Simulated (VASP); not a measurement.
The system is Al2GaN3.

```xyz
6
Lattice="2.2374 -4.8104 0.0000 2.2374 4.8104 0.0000 0.0000 0.0000 3.5116" Properties=species:S:1:pos:R:3 pbc="T T T"
Al    2.2374    1.5345    1.7558
Al    2.2374   -1.5345    1.7558
Ga    0.0000    0.0000    0.0000
N     2.2374    0.0000    0.0000
N     2.2374    3.4336    1.7558
N     2.2374   -3.4336    1.7558
```

The cell was built by a generator and needn't be a form met in nature.

```yaml
Program: VASP 6.6.1
Task: relaxation of cell and atoms
Functional: PBE
Potentials_or_basis: VASP PAW PBE potentials, release 64 (Al, Ga_d, N)
Cutoff: 520 eV
k_mesh: 4 × 4 × 4
Occupations: gaussian, width 0.15 eV
Spin: no spin polarisation
```

At the start: pressure -26.1 GPa; volume 12.60 Å³/atom.

Problem. Where does the relaxation end?

Solution. Over 10 steps the energy falls by 333.8 meV/atom and the volume is 9.92 Å³/atom (-21.2 %); space group Cmmm (No. 65, to 0.05 Å).

The path:
```
step  energy change (eV)  largest force (eV/Å)  pressure (GPa)  volume (Å³)
   1              0.0000                1.4960          -26.08        75.59
   2             -1.5785                1.7066           20.98        55.28
   3             -1.7958                1.8130            3.60        59.48
   4             -1.8898                1.3694            3.42        58.51
   5             -1.9700                0.7222            2.63        58.93
   6             -1.9985                0.1289           -2.16        60.07
   7             -2.0007                0.0914           -0.63        59.82
   8             -2.0007                0.0876           -1.03        59.84
   9             -2.0030                0.1020            0.51        59.46
  10             -2.0030                0.0717           -0.45        59.55
```

Final structure:
```cif
data_structure
_symmetry_space_group_name_H-M 'P 1'
_symmetry_Int_Tables_number 1
_cell_length_a 5.0607
_cell_length_b 5.0607
_cell_length_c 3.1274
_cell_angle_alpha 90.000
_cell_angle_beta 90.000
_cell_angle_gamma 131.975
_cell_volume 59.55
loop_
_atom_site_label
_atom_site_type_symbol
_atom_site_fract_x
_atom_site_fract_y
_atom_site_fract_z
_atom_site_occupancy
Al1 Al 0.35198 0.64802 0.50000 1
Al2 Al 0.64802 0.35198 0.50000 1
Ga1 Ga 0.00000 0.00000 0.00000 1
N1 N 0.50000 0.50000 0.00000 1
N2 N 0.15013 0.84987 0.50000 1
N3 N 0.84987 0.15013 0.50000 1
```

Caveat: the k mesh is coarse (spacing up to 0.45 Å⁻¹), so the values aren't converged; the volume moved by over 15 % at a fixed basis, so the end points are rough.

Time and hardware: the PBE cell relaxation behind this (6 atoms in its input) took 84 s on 2 MPI ranks of Intel Xeon Platinum 8259CL (Skylake/Cascade Lake). Command: `mpirun -np 2 vasp_std > vasp.out`. The host was shared with other jobs.
